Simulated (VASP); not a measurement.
# BAs (F-43m) in VASP: notebook

Runs on BAs. Level: PBEsol. Tasks: single point, relaxation of cell and atoms.

All numbers are computed with VASP 6.6.1; they aren't measurements. Logs are shortened: lines on timing, memory, paths and dates and some standing lists are left out, and cuts for length are marked.

## (1) The structure

It takes space group F-43m (No. 216, cubic). Conventional cell: a = 4.768 Å, b = 4.768 Å, c = 4.768 Å, α = 90.00°, β = 90.00°, γ = 90.00°. Around B (site symmetry -43m) lie 4 As at 2.06 Å. Around As (site symmetry -43m) lie 4 B at 2.06 Å.

The cell was built by a generator and needn't be a form met in nature.

## (2) Single point, PBEsol

Contents of INCAR:

```
ALGO = Normal
EDIFF = 1E-6
ENCUT = 520
GGA = PS
ISIF = 2
ISMEAR = 0
LASPH = True
LCHARG = False
LREAL = False
LWAVE = False
NBANDS = 21
NELM = 100
PREC = Accurate
SIGMA = 0.02
```

Contents of KPOINTS:

```
k-points
0
Gamma
  9 9 4
```

Contents of POSCAR:

```
BAs
1.0
    3.3714084637      0.0000000000      0.0000000000
   -1.6857042318      2.9197253761      0.0000000000
    0.0000000000      0.0000000000      8.2578777607
B As
3 3
Direct
    0.0000000000      0.0000000000     -0.0000001721
    0.3333333333      0.6666666667      0.3333331613
    0.6666666667      0.3333333333      0.6666664946
    0.0000000000      0.0000000000      0.2500001721
    0.3333333333      0.6666666667      0.5833335054
    0.6666666667      0.3333333333      0.9166668387
```

Potentials or basis: VASP PAW PBE potentials, release 64 (B, As).

Started as:

```sh
cat potpaw_PBE.64/B/POTCAR potpaw_PBE.64/As/POTCAR > POTCAR
mpirun -np 1 vasp_std > vasp.out
```

OUTCAR:

```text
EDIFF = 1E-6
   ENCUT = 520
   GGA = PS
   ISIF = 2
   ISMEAR = 0
   LASPH = True
   LREAL = False
   NELM = 100
   PREC = Accurate

 ion  position               nearest neighbor table
   1  0.000  0.000  1.000-   4 2.06   6 2.06   6 2.06   6 2.06
   2  0.333  0.667  0.333-   5 2.06   4 2.06   4 2.06   4 2.06
   3  0.667  0.333  0.667-   6 2.06   5 2.06   5 2.06   5 2.06
   4  0.000  0.000  0.250-   1 2.06   2 2.06   2 2.06   2 2.06
   5  0.333  0.667  0.583-   2 2.06   3 2.06   3 2.06   3 2.06
   6  0.667  0.333  0.917-   3 2.06   1 2.06   1 2.06   1 2.06

  LATTYP: Found a hexagonal cell.
 ALAT       =     3.3714084637
 C/A-ratio  =     2.4493851308

  Lattice vectors:

 A1 = (   3.3714084637,   0.0000000000,   0.0000000000)
 A2 = (  -1.6857042318,   2.9197253761,   0.0000000000)
 A3 = (   0.0000000000,   0.0000000000,   8.2578777607)

Analysis of symmetry for initial positions (statically):
=====================================================================
 Subroutine PRICEL returns following result:

  LATTYP: Found a trigonal (rhomboedric) cell.
 ALAT       =     3.3713124734
 COS(alpha) =     0.4999715271

  Lattice vectors:

 A1 = (   1.6857042315,   0.9732417922,  -2.7526259191)
 A2 = (   0.0000000001,  -1.9464835842,  -2.7526259208)
 A3 = (  -1.6857042317,   0.9732417919,  -2.7526259208)

   3 primitive cells build up your supercell.

 Routine SETGRP: Setting up the symmetry group for a
 hexagonal supercell.

 Subroutine GETGRP returns: Found  6 space group operations
 (whereof  6 operations were pure point group operations)
 out of a pool of 24 trial point group operations.

The static configuration has the point symmetry C_3v.

Analysis of symmetry for dynamics (positions and initial velocities):
=====================================================================
 Subroutine PRICEL returns following result:

  LATTYP: Found a trigonal (rhomboedric) cell.
 ALAT       =     3.3713124734
 COS(alpha) =     0.4999715271

  Lattice vectors:

 A1 = (   1.6857042315,   0.9732417922,  -2.7526259191)
 A2 = (   0.0000000001,  -1.9464835842,  -2.7526259208)
 A3 = (  -1.6857042317,   0.9732417919,  -2.7526259208)

   3 primitive cells build up your supercell.

 Routine SETGRP: Setting up the symmetry group for a
 hexagonal supercell.

 Subroutine GETGRP returns: Found  6 space group operations
 (whereof  6 operations were pure point group operations)
 out of a pool of 24 trial point group operations.

The dynamic configuration has the point symmetry C_3v.

 Subroutine INISYM returns: Found  6 space group operations
 (whereof  6 operations are pure point group operations),
 and found     3 'primitive' translations

----------------------------------------------------------------------------------------

                                     Primitive cell

  volume of cell :      27.0957

  direct lattice vectors                    reciprocal lattice vectors
     1.685704232  0.973241792 -2.752625919     0.296611939  0.171248983 -0.121096489
     0.000000000 -1.946483584 -2.752625921     0.000000000 -0.342497965 -0.121096489
    -1.685704232  0.973241792 -2.752625921    -0.296611939  0.171248983 -0.121096489

  length of vectors
     3.371312473  3.371312475  3.371312475     0.363275675  0.363275674  0.363275674

  position of ions in fractional coordinates (direct lattice)
     0.000000172  0.000000172  0.000000172
     0.749999828  0.749999828  0.749999828

  ion indices of the primitive-cell ions
   primitive index   ion index
                 1           1
                 2           4

----------------------------------------------------------------------------------------

 KPOINTS: k-points

Automatic generation of k-mesh.
 Grid dimensions read from file:
 generate k-points for:    9    9    4

 Generating k-lattice:

  Cartesian coordinates                     Fractional coordinates (reciprocal lattice)
     0.032956882  0.019027665  0.000000000     0.111111111 -0.000000000  0.000000000
     0.000000000  0.038055329  0.000000000     0.000000000  0.111111111  0.000000000
     0.000000000  0.000000000  0.030274122     0.000000000  0.000000000  0.250000000

  Length of vectors
     0.038055329  0.038055329  0.030274122

  Shift w.r.t. Gamma in fractional coordinates (k-lattice)
     0.000000000  0.000000000  0.000000000

 Subroutine IBZKPT returns following result:
 ===========================================

 Found     43 irreducible k-points:

 Following reciprocal coordinates:
            Coordinates               Weight
  0.000000  0.000000  0.000000      1.000000
  0.111111  0.000000  0.000000      6.000000
  0.222222  0.000000  0.000000      6.000000
  0.333333  0.000000  0.000000      6.000000
  0.444444  0.000000  0.000000      6.000000
  0.111111  0.111111  0.000000      6.000000
[... 16 lines left out ...]
  0.222222  0.111111  0.250000     12.000000
 -0.111111  0.333333  0.250000     12.000000
 [... further k-points ...]
   k-points           NKPTS =     43   k-points in BZ     NKDIM =     43   number of bands    NBANDS=     21
   number of dos      NEDOS =    301   number of ions     NIONS =      6
   total plane-waves  NPLWV =  50176
   dimension x,y,z NGX =    28 NGY =   28 NGZ =   64
   dimension x,y,z NGXF=    56 NGYF=   56 NGZF=  128
   ions per type =               3   3
   NGX,Y,Z   is equivalent  to a cutoff of  13.81, 13.81, 12.88 a.u.
   NGXF,Y,Z  is equivalent  to a cutoff of  27.61, 27.61, 25.77 a.u.
 SYSTEM =  unknown system
   PREC   = accura    normal or accurate (medium, high low for compatibility)
   ISTART =      0    job   : 0-new  1-cont  2-samecut
   ICHARG =      2    charge: 1-file 2-atom 10-const
   ISPIN  =      1    spin polarized calculation?
   LNONCOLLINEAR =      F non collinear calculations
   LSORBIT =      F    spin-orbit coupling
   LASPH  =      T    aspherical Exc in radial PAW
   ENCUT  =  520.0 eV  38.22 Ry    6.18 a.u.   6.27  6.27 15.35*2*pi/ulx,y,z
   NELM   =    100;   NELMIN=  2; NELMDL= -5     # of ELM steps
   EDIFF  = 0.1E-05   stopping-criterion for ELM
   LREAL  =      F    real-space projection
   EDIFFG = 0.1E-04   stopping-criterion for IOM
   NSW    =      0    number of steps for IOM
   IBRION =     -1    ionic relax: 0-MD 1-quasi-New 2-CG
   NFREE  =      0    steps in history (QN), initial steepest desc. (CG)
   ISIF   =      2    stress and relaxation
   ISYM   =      2    0-nonsym 1-usesym 2-fastsym
   POTIM  = 0.5000    time-step for ionic-motion
   TEBEG  =    0.0;   TEEND  =   0.0 temperature during run
   PSTRESS=    0.0 pullay stress
   NELECT =      24.0000    total number of electrons
   NUPDOWN=      -1.0000    fix difference up-down
   EMIN   =  10.00;   EMAX   =-10.00  energy-range for DOS
   EFERMI =   0.00;   METHOD = LEGACY
   ISMEAR =     0;   SIGMA  =   0.02  broadening in eV -4-tet -1-fermi 0-gaus
   EFERMI_NEDOS =   21; number of points for ismear=-14 and -15
   IALGO  =     38    algorithm
   IMIX   =      4    mixing-type and parameters
     AMIX     =   0.40;   BMIX     =  1.00
     AMIX_MAG =   1.60;   BMIX_MAG =  1.00
  volume/ion in A,a.u.               =      13.55        91.43
  Fermi-wavevector in a.u.,A,eV,Ry     =   1.090112  2.060014 16.168418  1.188345
  Thomas-Fermi vector in A             =   2.226330
   LORBIT       =      0    0 simple, 1 ext, 2 COOP (PROOUT), +10 PAW based schemes
   GGA     = PS    functional components
   LHFCALC =     F    Hartree Fock is set to
   AEXX    =    0.0000 exact exchange contribution
   IVDW    =     0    specifies the selected vdW correction
   LEPSILON=     F    determine dielectric tensor
   LRPA    =     F    only Hartree local field effects (RPA)
 non-spin polarized calculation
 Gauss-broadening in eV      SIGMA  =   0.02
  energy-cutoff  :      520.00
  volume of cell :       81.29
 maximum number of plane-waves:      2215
 NGX is ok and might be reduce to    28
   NGX = 13   NGY = 13   NGZ = 31

 number of electron      23.9999999 magnetization

 Free energy of the ion-electron system (eV)
  ---------------------------------------------------
  ext. energy  EPLUGINS =         0.00000000
  ---------------------------------------------------
  free energy    TOTEN  =       -36.60983337 eV

  energy without entropy =      -36.60983337  energy(sigma->0) =      -36.60983337

 E-fermi :   6.1976     XC(G=0): -10.7556

 val. band max:        6.1077926079   @ k =   0.0000   0.0000   0.0000
 cond. band min:       7.2955944797   @ k =   0.0000   0.3333   0.2500
 fundamental gap:      1.1878018718
 Fermi energy:         6.1976381457

 k-point     1 :       0.0000    0.0000    0.0000
  band No.  band energies     occupation
      1      -9.3822      2.00000
      2      -7.6475      2.00000
      3      -7.6475      2.00000
      4      -0.6946      2.00000
      5      -0.6946      2.00000
      6       4.5752      2.00000
[... 13 lines left out ...]
     20      10.9019      0.00000
     21      10.9019      0.00000

 k-point     2 :       0.1111    0.0000    0.0000
  band No.  band energies     occupation
      1      -9.2006      2.00000
      2      -7.4779      2.00000
      3      -7.4749      2.00000
      4      -0.5925      2.00000
      5      -0.5827      2.00000
      6       3.1012      2.00000
[... 13 lines left out ...]
     20      11.2701      0.00000
     21      11.7371      0.00000

 k-point     3 :       0.2222    0.0000    0.0000
  band No.  band energies     occupation
      1      -8.6646      2.00000
      2      -6.9970      2.00000
      3      -6.9660      2.00000
      4      -0.4697      2.00000
      5      -0.4495      2.00000
      6       1.1961      2.00000
[... 13 lines left out ...]
     20      12.6744      0.00000
     21      12.9972      0.00000
[... 457 lines left out ...]
 k-point    23 :       0.2222    0.1111    0.2500
  band No.  band energies     occupation
      1      -8.0288      2.00000
      2      -7.2102      2.00000
      3      -5.8096      2.00000
      4      -1.5986      2.00000
      5      -0.4031      2.00000
      6       0.8850      2.00000
[... 13 lines left out ...]
     20      12.3758      0.00000
     21      12.8250      0.00000

 k-point    24 :      -0.1111    0.3333    0.2500
  band No.  band energies     occupation
      1      -8.0401      2.00000
      2      -7.1727      2.00000
      3      -5.8591      2.00000
      4      -1.5135      2.00000
      5       0.2416      2.00000
      6       0.3785      2.00000
[... 13 lines left out ...]
     20      12.9778      0.00000
     21      13.4843      0.00000

 [... further k-points ...]

------------------------ aborting loop because EDIFF is reached ----------------------------------------

  FORCE on cell =-STRESS in cart. coord.  units (eV):
  Direction    XX          YY          ZZ          XY          YZ          ZX
  --------------------------------------------------------------------------------------
  -------------------------------------------------------------------------------------
  Total        0.4491325      0.4491325      0.4446414      0.0000000     -0.0000000      0.0000000
  in kB        8.8524446      8.8524446      8.7639241      0.0000000     -0.0000000      0.0000000
  external PRESSURE =       8.8229378 kB  Pullay stress =       0.0000000 kB

 VOLUME and BASIS-vectors are now :
 -----------------------------------------------------------------------------
  energy-cutoff  :      520.00
  volume of cell :       81.29
      direct lattice vectors                 reciprocal lattice vectors
     3.371408464  0.000000000  0.000000000     0.296611939  0.171248983  0.000000000
    -1.685704232  2.919725376  0.000000000     0.000000000  0.342497965  0.000000000
     0.000000000  0.000000000  8.257877761     0.000000000  0.000000000  0.121096489

 POSITION                                       TOTAL-FORCE (eV/Angst)
 -----------------------------------------------------------------------------------
      0.00000      0.00000      8.25788         0.000000     -0.000000     -0.001001
     -0.00000      1.94648      2.75262         0.000000      0.000000     -0.001001
      1.68570      0.97324      5.50525         0.000000      0.000000     -0.001001
      0.00000      0.00000      2.06447        -0.000000      0.000000      0.001001
     -0.00000      1.94648      4.81710        -0.000000     -0.000000      0.001001
      1.68570      0.97324      7.56972        -0.000000      0.000000      0.001001
 -----------------------------------------------------------------------------------
    total drift:                                0.000000     -0.000000      0.000002

  FREE ENERGIE OF THE ION-ELECTRON SYSTEM (eV)
  ---------------------------------------------------
  free  energy   TOTEN  =       -36.6098333701 eV

  energy  without entropy=      -36.6098333701  energy(sigma->0) =      -36.60983337
```

Wall time 45 s (1 thread of Intel Xeon Platinum 8488C (Sapphire Rapids), shared host); peak memory 0.24 GiB.

What came out:

```yaml
Free_energy: -36.6098 eV
Pressure: 0.9 GPa
Band_gap_on_the_k_mesh: 1.19 eV
```

Caveat: the PAW data sets were made with another functional, which shifts forces and pressure a little; an odd mesh through Γ misses points on the zone boundary, where band edges often lie.

## (3) Relaxation of cell and atoms, PBEsol

Contents of INCAR:

```
  ALGO = Normal
  EDIFF = 1E-6
  EDIFFG = -0.01
  ENCUT = 600
  GGA = PS
  IBRION = 2
  ISIF = 3
  ISMEAR = 0
  LASPH = True
  LCHARG = False
  LREAL = False
  LWAVE = False
  NELM = 100
  NSW = 65
  PREC = Accurate
  SIGMA = 0.02
```

KPOINTS is that of step 2.

Contents of POSCAR:

```
BAs
1.0
    3.3544838767      0.0000000000      0.0000000000
   -1.6772419383      2.9050682538      0.0000000000
    0.0000000000      0.0000000000      8.3302188907
B As
3 3
Direct
    0.0000000000      0.0000000000      0.0000000000
    0.3333333333      0.6666666667      0.3333333333
    0.6666666667      0.3333333333      0.6666666667
    0.0000000000      0.0000000000      0.2500000000
    0.3333333333      0.6666666667      0.5833333333
    0.6666666667      0.3333333333      0.9166666667
```

Potentials or basis: VASP PAW PBE potentials, release 64 (B, As).

Started as:

```sh
cat potpaw_PBE.64/B/POTCAR potpaw_PBE.64/As/POTCAR > POTCAR
mpirun -np 1 vasp_std > vasp.out
```

Wall time 1.8 min (1 thread of Intel Xeon Platinum 8488C (Sapphire Rapids), shared host); peak memory 0.26 GiB.

It converged, with:

```yaml
Free_energy: -36.6139 eV
Relaxed_volume: 13.64 Å³/atom
Relaxed_cell: a = 3.379 Å, b = 3.379 Å, c = 8.277 Å, α = 90.00°, β = 90.00°, γ = 120.00°
Space_group_after_relaxing_to_0.05_Å: F-43m (No. 216)
Energy_gained_by_relaxing: 2.2 meV/atom
Ionic_steps: 4
Pressure_after_relaxing: -0.1 GPa
Largest_force_after_relaxing: 0.006 eV/Å
Band_gap_on_the_k_mesh: 1.19 eV
```

Forces on the atoms (eV/Å):
```
B    0.000  0.000  0.006
B    0.000  0.000  0.006
B    0.000  0.000  0.006
As   0.000  0.000 -0.006
As   0.000  0.000 -0.006
As   0.000  0.000 -0.006
```

The path:
| step | energy change (eV) | largest force (eV/Å) | pressure (GPa) | volume (Å³) |
| --- | --- | --- | --- | --- |
| 1 | 0.0000 | 0.1169 | 1.11 | 81.18 |
| 2 | -0.0053 | 0.2387 | -0.80 | 82.28 |
| 3 | -0.0120 | 0.0827 | -0.03 | 81.81 |
| 4 | -0.0130 | 0.0060 | -0.07 | 81.83 |

Final structure:
```cif
data_structure
_symmetry_space_group_name_H-M 'P 1'
_symmetry_Int_Tables_number 1
_cell_length_a 3.3788
_cell_length_b 3.3788
_cell_length_c 8.2768
_cell_angle_alpha 90.000
_cell_angle_beta 90.000
_cell_angle_gamma 120.000
_cell_volume 81.83
loop_
_atom_site_label
_atom_site_type_symbol
_atom_site_fract_x
_atom_site_fract_y
_atom_site_fract_z
_atom_site_occupancy
B1 B 0.00000 0.00000 0.99998 1
B2 B 0.33333 0.66667 0.33331 1
B3 B 0.66667 0.33333 0.66664 1
As1 As 0.00000 0.00000 0.25002 1
As2 As 0.33333 0.66667 0.58336 1
As3 As 0.66667 0.33333 0.91669 1
```

Levels at points of the mesh, in eV from the valence-band top:
| k point | band 8 | band 9 | band 10 | band 11 | band 12 | band 13 | band 14 | band 15 | band 16 |
| --- | --- | --- | --- | --- | --- | --- | --- | --- | --- |
| (0.00, 0.00, 0.00) | -1.53 | -1.53 | 0.00 | 0.00 | 0.00 | 2.82 | 2.82 | 3.24 | 3.24 |
| (0.00, 0.00, 0.50) | -1.83 | -0.69 | -0.69 | -0.69 | -0.69 | 2.65 | 3.25 | 3.25 | 4.13 |

Caveat: the PAW data sets were made with another functional, which shifts forces and pressure a little; an odd mesh through Γ misses points on the zone boundary, where band edges often lie.

## (4) Single point, PBEsol

Contents of INCAR:

```
PREC = Accurate
ENCUT = 520
EDIFF = 1E-7
ISMEAR = 0
SIGMA = 0.02
LREAL = F
LASPH = T
NELM = 100
ALGO = Fast
ISIF = 2
LWAVE = F
LCHARG = F
GGA = PS
NBANDS = 31
```

Contents of KPOINTS:

```
Automatic mesh
0
Gamma
  9 9 3
```

Contents of POSCAR:

```
BAs
1.0
    3.3641767827      0.0000000000      0.0000000000
   -1.6820883913      2.9134625566      0.0000000000
    0.0000000000      0.0000000000     13.8103190620
B As
5 5
Direct
    0.0000000000      0.0000000000     -0.0009392738
    0.3333333333      0.6666666667      0.2001967872
    0.0000000000      0.0000000000      0.4011045580
    0.6666666667      0.3333333333      0.6002777094
    0.3333333333      0.6666666667      0.7996427891
    0.0000000000      0.0000000000      0.1498176518
    0.3333333333      0.6666666667      0.3508268507
    0.0000000000      0.0000000000      0.5503684444
    0.6666666667      0.3333333333      0.7497154923
    0.3333333333      0.6666666667      0.9489889909
```

Started as:

```sh
cat potpaw_PBE.64/B/POTCAR potpaw_PBE.64/As/POTCAR > POTCAR
mpirun -np 1 vasp_std > vasp.out
```

Run time: 2.2 min. Hardware: 1 thread of Intel Xeon Platinum 8488C (Sapphire Rapids), shared host; peak memory 0.33 GiB.

The run converged. Its results:

| Property | Result |
| --- | --- |
| Free energy | -60.9989 eV |
| Pressure | 0.9 GPa |
| Largest force | 0.004 eV/Å |
| Band gap on the k mesh | 1.12 eV, indirect (least direct gap 2.39 eV) |

Forces in eV/Å, atoms in the order of the input:
```
B    0.000  0.000  0.004
B    0.000  0.000  0.004
B    0.000  0.000  0.000
B    0.000  0.000  0.001
B    0.000  0.000  0.001
As   0.000  0.000 -0.004
As   0.000  0.000 -0.004
As   0.000  0.000  0.000
As   0.000  0.000 -0.001
As   0.000  0.000  0.000
```

Levels at points of the mesh, in eV from the valence-band top:
```csv
k point,band 16,band 17,band 18,band 19,band 20,band 21,band 22,band 23,band 24,band 25
"(0.00, 0.00, 0.00)",-0.91,-0.91,-0.16,0.00,0.00,2.39,2.70,2.99,2.99,3.09
```

Caveat: the PAW data sets were made with another functional, which shifts forces and pressure a little; an odd mesh through Γ misses points on the zone boundary, where band edges often lie.

## (5) Summary

```tsv
task	cell	k mesh	cutoff (eV)	gap on the mesh (eV)	pressure (GPa)
single point	F-43m, 13.55 Å³/atom	9 × 9 × 4	520	1.19	0.9
relaxation of cell and atoms	relaxed	9 × 9 × 4	600	1.19	-0.1
single point	P3m1, 13.54 Å³/atom	9 × 9 × 3	520	1.12	0.9
```

Alike in all rows: level PBEsol; potentials or basis VASP PAW PBE potentials, release 64 (B, As); no spin polarisation; smearing gaussian 0.02 eV.

Caveats: the PAW data sets were made with another functional, which shifts forces and pressure a little; an odd mesh through Γ misses points on the zone boundary, where band edges often lie.

Total energies depend on the potentials used, so only differences within one code and one set of settings carry meaning.
